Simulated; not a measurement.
Method: DFT PBE, scalar-relativistic, plane waves, PAW. Settings: cutoff 420 eV, Γ-centred meshes spaced at most about 0.3 Å⁻¹, and about 0.25 Å⁻¹ or finer for metals (2π included), Gaussian smearing. No spin polarisation.

Temperature and zero-point effects are left out.

Question: Which of these relaxed structures of LaNb2F3 is the lowest in energy?
1.

Space group P-62m (No. 189). a = 4.116 Å, b = 4.116 Å, c = 8.757 Å, α = 90.00°, β = 90.00°, γ = 120.00°
```tsv
atom	site	symmetry	x	y	z
La	1b	-62m	0.0000	0.0000	0.5000
Nb	2e	3.m	0.0000	0.0000	0.8224
F	3f	m2m	0.3340	0.0000	0.0000
```

2.

Space group P-3m1 (No. 164). a = 3.986 Å, b = 3.986 Å, c = 8.683 Å, α = 90.00°, β = 90.00°, γ = 120.00°
| atom | site | symmetry | x | y | z |
| --- | --- | --- | --- | --- | --- |
| La | 1a | -3m. | 0.0000 | 0.0000 | 0.0000 |
| Nb | 2d | 3m. | 0.3333 | 0.6667 | 0.5877 |
| F | 2d | 3m. | 0.3333 | 0.6667 | 0.0676 |
| F | 1b | -3m. | 0.0000 | 0.0000 | 0.5000 |

3.

Space group P4/mmm (No. 123). a = 3.044 Å, b = 3.044 Å, c = 13.026 Å, α = 90.00°, β = 90.00°, γ = 90.00°
```tsv
atom	site	symmetry	x	y	z
La	1d	4/mmm	0.5000	0.5000	0.5000
Nb	2h	4mm	0.5000	0.5000	0.8889
F	1a	4/mmm	0.0000	0.0000	0.0000
F	2g	4mm	0.0000	0.0000	0.5989
```

4.

Space group R-3m:H (No. 166). a = 5.186 Å, b = 5.186 Å, c = 13.454 Å, α = 90.00°, β = 90.00°, γ = 120.00°
```
atom  site  symmetry       x       y       z
  La    3a       -3m  0.0000  0.0000  0.0000
  Nb    6c        3m  0.0000  0.0000  0.7106
   F    9d      .2/m  0.1667  0.8333  0.8333
```

Answer: 2. The next of these, cell 4, lies 27 meV/atom higher. Counting F atoms around La and Nb (those within 1.25 times the shortest such distance or 1.15 times the sum of covalent radii; a plus sign parts nearer from farther groups; the shortest distance is added where it is long for a bond): cell 2 has La 6, Nb 3; cell 4 has La 6, Nb 3; cell 3 has La 8, Nb 4; cell 1 has La 6+6+12 from 4.6 Å, Nb 3. All come from invented guesses.

The k mesh leaves some 4 meV/atom of noise in the energy of each metallic cell. A magnetic state wasn't ruled out in cells without spin, among them P-3m1, R-3m, P4/mmm, P-62m. Cells relaxed within their symmetry can be saddle points. Some structure types and database cells were kept out of the candidates from the start, so a known form may be missing.
